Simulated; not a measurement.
Level of theory: DFT PBE, scalar-relativistic, plane waves, PAW. Settings: cutoff 420 eV, Γ-centred meshes spaced at most about 0.3 Å⁻¹, and about 0.25 Å⁻¹ or finer for metals (2π included), Gaussian smearing. No spin polarisation.

Each guess is relaxed in cell and atoms at zero pressure, on a coarse mesh first where it starts far from rest and then on a converged one. The steps can't lower the symmetry of the start, but it can rise. Energies are static (0 K, no zero-point motion).

Two unrelaxed guesses for SbO4:

A.

Space group P6/mmm (No. 191). a = 3.967 Å, b = 3.967 Å, c = 5.060 Å, α = 90.00°, β = 90.00°, γ = 120.00°
```
atom  site  symmetry       x       y       z
  Sb    1a     6/mmm  0.0000  0.0000  0.0000
   O    4h       3m. 0.3333  0.6667  0.6644
```

B.

Space group P-6m2 (No. 187). a = 3.367 Å, b = 3.367 Å, c = 8.071 Å, α = 90.00°, β = 90.00°, γ = 120.00°
| atom | site | symmetry | x | y | z |
| --- | --- | --- | --- | --- | --- |
| Sb | 1b | -6m2 | 0.0000 | 0.0000 | 0.5000 |
| O | 1d | -6m2 | 0.3333 | 0.6667 | 0.5000 |
| O | 2i | 3m. | 0.6667 | 0.3333 | 0.7047 |
| O | 1c | -6m2 | 0.3333 | 0.6667 | 0.0000 |

**Question.** Which guess leads to the lower structure, and by how much?

**Answer.** A ends lower, by 0.68 eV/atom. A: P6/mmm at 13.8 Å³/atom → P6/mmm at 11.6 Å³/atom; B: P-6m2 at 15.9 Å³/atom → P-6m2 at 11.4 Å³/atom. Counting O atoms around Sb (those within 1.25 times the shortest such distance or 1.15 times the sum of covalent radii; a plus sign parts nearer from farther groups; the shortest distance is added where it is long for a bond), the end of A has Sb 12 from 2.7 Å and the end of B has Sb 3+6. The end of A holds O–O pairs (shortest 1.32 Å, as in superoxide); in the end of B the shortest O–O distance is 2.38 Å. End of A. Conventional cell: a = 4.277 Å, c = 3.664 Å. Sb is surrounded by 12 O at 2.73 Å; around O lie 1 O at 1.32 Å, 1 O at 2.35 Å, 3 O at 2.47 Å and 3 Sb at 2.73 Å. End of B. Conventional cell: a = 3.533 Å, c = 5.262 Å. Sb has 3 O at 2.04 Å and 6 O at 2.38 Å; around O on a site of symmetry -6m2 lie 3 Sb at 2.04 Å, 6 O at 2.38 Å and 2 O at 2.63 Å; O on a site of symmetry 3m has 7 O at 2.38–2.47 Å, 3 Sb at 2.38 Å and 1 O at 2.79 Å; 1 more site not described.

Ends held by symmetry can be saddle points. Neither end is the lowest form computed: that has space group Pnnm (No. 58) and lies 0.61 eV/atom below the better end. Even the lowest of the cells shown lies +0.05 eV/atom against the elements. Spin–orbit coupling, which can matter for Sb, is left out. In P-6m2, P6/mmm an odd number of electrons in the primitive cell allows no gap without spin; a larger cell or a magnetic state could open one. A magnetic state wasn't ruled out in cells without spin, among them P-6m2, P6/mmm. Some candidate types were left out of the draw beforehand, so a known form may be missing.
